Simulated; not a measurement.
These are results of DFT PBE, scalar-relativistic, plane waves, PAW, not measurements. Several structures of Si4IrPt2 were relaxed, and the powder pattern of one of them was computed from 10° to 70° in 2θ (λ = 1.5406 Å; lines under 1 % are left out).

Cu Kα1 powder pattern (kinematic, no thermal factors).
2θ (°) (relative intensity): 17.02 (12), 25.65 (15), 28.45 (100), 29.73 (14), 33.33 (17), 34.43 (13), 38.67 (35), 45.24 (74), 50.37 (36), 51.18 (3), 53.56 (4), 57.37 (10), 58.86 (14), 59.59 (2), 61.75 (3), 62.39 (3), 62.44 (15), 65.26 (8), 69.96 (13)

Task: Which structure gives it?
A.

```cif
data_structure
_symmetry_space_group_name_H-M 'P4mm'
_symmetry_Int_Tables_number 99
_cell_length_a 4.6805
_cell_length_b 4.6805
_cell_length_c 5.0264
_cell_angle_alpha 90.000
_cell_angle_beta 90.000
_cell_angle_gamma 90.000
_cell_volume 110.11
loop_
_atom_site_label
_atom_site_type_symbol
_atom_site_symmetry_multiplicity
_atom_site_Wyckoff_symbol
_atom_site_fract_x
_atom_site_fract_y
_atom_site_fract_z
_atom_site_occupancy
Si1 Si 1 a 0.00000 0.00000 0.33570 1
Si2 Si 2 c 0.50000 0.00000 0.02253 1
Si3 Si 1 b 0.50000 0.50000 0.70888 1
Ir1 Ir 1 a 0.00000 0.00000 0.86139 1
Pt1 Pt 2 c 0.50000 0.00000 0.50854 1
```

B.

```cif
data_structure
_symmetry_space_group_name_H-M 'P-6m2'
_symmetry_Int_Tables_number 187
_cell_length_a 3.6203
_cell_length_b 3.6203
_cell_length_c 10.4103
_cell_angle_alpha 90.000
_cell_angle_beta 90.000
_cell_angle_gamma 120.000
_cell_volume 118.17
loop_
_atom_site_label
_atom_site_type_symbol
_atom_site_symmetry_multiplicity
_atom_site_Wyckoff_symbol
_atom_site_fract_x
_atom_site_fract_y
_atom_site_fract_z
_atom_site_occupancy
Si1 Si 2 h 0.33333 0.66667 0.87577 1
Si2 Si 2 h 0.33333 0.66667 0.38637 1
Ir1 Ir 1 e 0.66667 0.33333 0.00000 1
Pt1 Pt 2 i 0.66667 0.33333 0.26869 1
```

C.

```cif
data_structure
_symmetry_space_group_name_H-M 'C2/m'
_symmetry_Int_Tables_number 12
_cell_length_a 11.9190
_cell_length_b 3.6486
_cell_length_c 5.1616
_cell_angle_alpha 90.000
_cell_angle_beta 94.590
_cell_angle_gamma 90.000
_cell_volume 223.74
loop_
_atom_site_label
_atom_site_type_symbol
_atom_site_symmetry_multiplicity
_atom_site_Wyckoff_symbol
_atom_site_fract_x
_atom_site_fract_y
_atom_site_fract_z
_atom_site_occupancy
Si1 Si 4 i 0.18033 0.00000 0.81864 1
Si2 Si 4 i 0.45502 0.00000 0.69538 1
Ir1 Ir 2 a 0.00000 0.00000 0.00000 1
Pt1 Pt 4 i 0.19688 0.00000 0.32155 1
```

Result: B. Its strongest line, at 2θ = 28.45°, has d = λ/(2 sin θ) = 3.135 Å and is the (1 0 0) reflection of the conventional P-6m2 cell with a = 3.620 Å, c = 10.410 Å. The others have their strongest lines at 32.4° (A); 21.9° (C).

The cells needn't be stable.
